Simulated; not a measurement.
Trial structure of AlBP2, not yet relaxed:

```xyz
4
Lattice="3.5464 0.0000 0.0000 -1.7732 3.0713 0.0000 0.0000 0.0000 5.8211" Properties=species:S:1:pos:R:3 pbc="T T T"
Al    1.7732    1.0238    2.9109
B     0.0000    2.0475    0.0004
P     0.0000    2.0475    2.1825
P     1.7732    1.0238    5.0930
```

These are results of DFT PBE, scalar-relativistic, plane waves, PAW, not measurements. Settings: cutoff 420 eV, Γ-centred mesh 6×6×4 on the computed 4-atom cell, Gaussian smearing of 0.10 eV; no spin polarisation.

Energies over the elements count from the elements' standard structures at the same level, with no fitted energy shifts. The references include black phosphorus.

Problem. How far from equilibrium is it?

Solution. The pressure is 7.6 GPa (the mean over three directions, positive in compression), the largest force is 3.95 eV/Å, and the energy is −0.01 eV/atom against the elements. The shortest distance is 2.17 Å.

Problem. How much does it gain on relaxing, and where does it end?

Solution. Relaxing gains about 0.21 eV/atom in 12 ionic steps and ends at −0.221 eV/atom on the finer mesh. The symmetry stays P3m1 (No. 156). The volume per atom grows by 1.9 %, from 15.9 to 16.1 Å³. The shortest distance goes from 2.17 Å (Al–P and B–P) to 1.99 Å (B–P). Conventional cell: a = 3.520 Å, c = 6.018 Å. Al is surrounded by 4 P at 2.27–2.39 Å; B has 1 P at 1.99 Å and 3 P at 2.13 Å; P on its first site is surrounded by 1 B at 1.99 Å and 3 Al at 2.27 Å; 1 more site not described.

The last run used a 12×12×6 mesh (in the run's order of axes) for its 4-atom cell and Gaussian smearing of 0.02 eV. The reference form of P is held partly by dispersion forces, which this level lacks. The relaxation can't lower the symmetry of the start. A structure relaxed within its symmetry needn't be a true minimum. Another cell of AlBP2 relaxed alike, in P-4m2, lies 48 meV/atom lower, so this cell isn't the stable form at this level.

Wall-clock times with 4 atoms in the input, where recorded: PBE single point, 3.3 s; PBE cell relaxation (4 runs), 24 to 73 s each. They ran on one thread of AMD EPYC 7R43 (Zen 3). Launch command: `dft run input.yaml --threads 1 --pin off --max-ram 2560MiB --backend cpu --events-out ev --progress --plain --runs-dir out`. The times give a sense of scale, and aren't a controlled comparison. The hosts were shared, and the program was a development build.
